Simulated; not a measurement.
Input and command of a plane-wave DFT calculation:

```yaml
crystal:
  lattice:
    - [0.0, 3.4207850633, 3.4207850633]
    - [3.4207850633, 0.0, 3.4207850633]
    - [3.4207850633, 3.4207850633, 0.0]
  atoms:
    - { symbol: Mo, position: [0.5, 0.5, 0.5], spin: -0.24 }
    - { symbol: Mo, position: [0.25, 0.25, 0.25], spin: 0.85 }
    - { symbol: Mo, position: [0.75, 0.75, 0.75], spin: 0.85 }
    - { symbol: Cl, position: [0.0, 0.0, 0.0], spin: 0.12 }
basis:
  ecutwfc: 420
kpoints:
  mp_grid: { grid: [4, 4, 4] }
hamiltonian:
  xc: pbe
scf:
  occupations: { method: gaussian, width: 0.1 }
  lower_state_search: "off"
output:
  forces: true
  stress: true
  eigenvalues: true
  populations: true
magnetization:
  spin_polarized: true
relax:
  adjacent_minimum: "off"
  f_tol: 0.04
  max_steps: 70
  cell: { stress_tol: 0.4 }
```

```bash
dft run input.yaml --threads 1 --pin off --max-ram 2560MiB --backend cpu --events-out ev --progress --plain --runs-dir out
```

Processor: Arm Neoverse V1, 1 thread, on a host shared with other jobs.

Question: How long does it run, and how much memory does it take?

Answer: About 36 s on 1 thread of Arm Neoverse V1 (shared host), peak memory 0.35 GiB. It solves 31 bands at 8 k points (the mesh reduced by the symmetry that the task leaves, which can be less than the crystal's) with about 1243 plane waves (on the last cell), in 78 SCF iterations over 6 ionic steps.
